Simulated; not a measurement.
All numbers below come from an electronic-structure code, DFT PBE, scalar-relativistic, plane waves, PAW. All cells share a 420 eV cutoff and Γ-centred k meshes spaced about 0.3 Å⁻¹ or finer (0.25 for metals, 2π included). No spin polarisation.

These are static total energies at zero pressure.

Two forms of Mg3Zr2CuSi3 were relaxed alike.

A.

```xyz
9
Lattice="6.1575 0.0000 0.0000 -3.0788 5.3326 0.0000 0.0000 0.0000 5.1102" Properties=species:S:1:pos:R:3 pbc="T T T"
Mg    4.6132    2.6634    2.5551
Mg    1.5443    2.6634    2.5551
Mg    3.0788    0.0057    2.5551
Zr    0.0000    0.0000    2.5551
Zr    0.0000    3.5550    0.0000
Si    4.2735    1.0877    0.0000
Si    3.0788    3.1571    0.0000
Si    1.8840    1.0877    0.0000
Cu    0.0000    0.0000    0.0000
```

B.

```xyz
18
Lattice="7.9537 0.0000 0.0000 -3.9769 6.8881 0.0000 0.0000 0.0000 5.9525" Properties=species:S:1:pos:R:3 pbc="T T T"
Mg    5.7857    0.0000    4.4643
Mg   -1.0840    1.8775    1.4881
Mg    2.1680    0.0000    1.4881
Mg    2.8929    5.0106    1.4881
Mg    1.0840    1.8775    4.4643
Mg   -2.8929    5.0106    4.4643
Zr    3.9769    2.2960    2.9762
Zr    3.9769    2.2960    0.0000
Zr    0.0000    4.5921    0.0000
Zr    0.0000    4.5921    2.9762
Si   -2.4076    4.1701    1.4881
Si    3.1385    0.0000    4.4643
Si    1.5693    2.7180    1.4881
Si    4.8152    0.0000    1.4881
Si   -1.5693    2.7180    4.4643
Si    2.4076    4.1701    4.4643
Cu    0.0000    0.0000    2.9762
Cu    0.0000    0.0000    0.0000
```

Question: Which is lower in energy, and by how much?

Answer: B is lower, by 0.34 eV/atom. A has space group P-6m2 (No. 187), 18.6 Å³/atom and no gap on its mesh; B has space group P6_3/mcm (No. 193), 18.1 Å³/atom and no gap. Counting Si atoms around Cu, Mg and Zr (those within 1.25 times the shortest such distance or 1.15 times the sum of covalent radii, 1.27 where that leaves under three; a plus sign parts nearer from farther groups; the shortest distance is added where it exceeds 1.18 times the sum of covalent radii), A has Mg 4 from 3.0 Å, Zr 6, Cu 3 and B has Mg 3+2, Zr 6, Cu 6 from 3.5 Å. A holds Si–Si units of three or more atoms (shortest 2.39 Å); in B the shortest Si–Si distance is 3.42 Å. In A, Mg has 4 Si at 3.02 Å, 4 Mg at 3.07–3.09 Å and 4 Zr at 3.08–3.12 Å; Zr on its first site is surrounded by 2 Cu at 2.56 Å, 6 Mg at 3.08 Å and 6 Si at 3.36 Å; Si is surrounded by 1 Cu at 2.18 Å, 2 Si at 2.39 Å, 4 Mg at 3.02 Å, 2 Zr at 3.10 Å and 2 Zr at 3.36 Å; Cu is surrounded by 3 Si at 2.18 Å, 2 Zr at 2.56 Å and 3 Zr at 3.56 Å; 1 more site not described. In B, Mg is surrounded by 2 Cu at 2.63 Å, 3 Si at 2.65–2.78 Å, 2 Si at 3.13 Å and 4 Zr at 3.28 Å; Zr is surrounded by 6 Si at 2.86 Å, 2 Zr at 2.98 Å and 6 Mg at 3.28 Å; around Si lie 3 Mg at 2.65–2.78 Å, 4 Zr at 2.86 Å, 2 Mg at 3.13 Å, 2 Si at 3.42 Å and 2 Cu at 3.47 Å; around Cu lie 6 Mg at 2.63 Å, 2 Cu at 2.98 Å and 6 Si at 3.47 Å. Both come from trial cells of a structure search.

Trial moments fell under 0.15 μB along the way in P-6m2 and P6_3/mcm; another start might hold them. Cells relaxed within their symmetry can be saddle points.

Wall time of the runs with 9 to 18 atoms in the input, where recorded: PBE single point (2 runs), 23 to 65 s each; PBE cell relaxation (2 runs), 2 to 7.5 min each. They ran on one thread of AMD EPYC 7R43 (Zen 3). Launch command: `dft run input.yaml --threads 1 --pin off --max-ram 2560MiB --backend cpu --events-out ev --progress --plain --runs-dir out`. Each time covers all that its run computed. The hosts were shared with other jobs. The program was a development build.
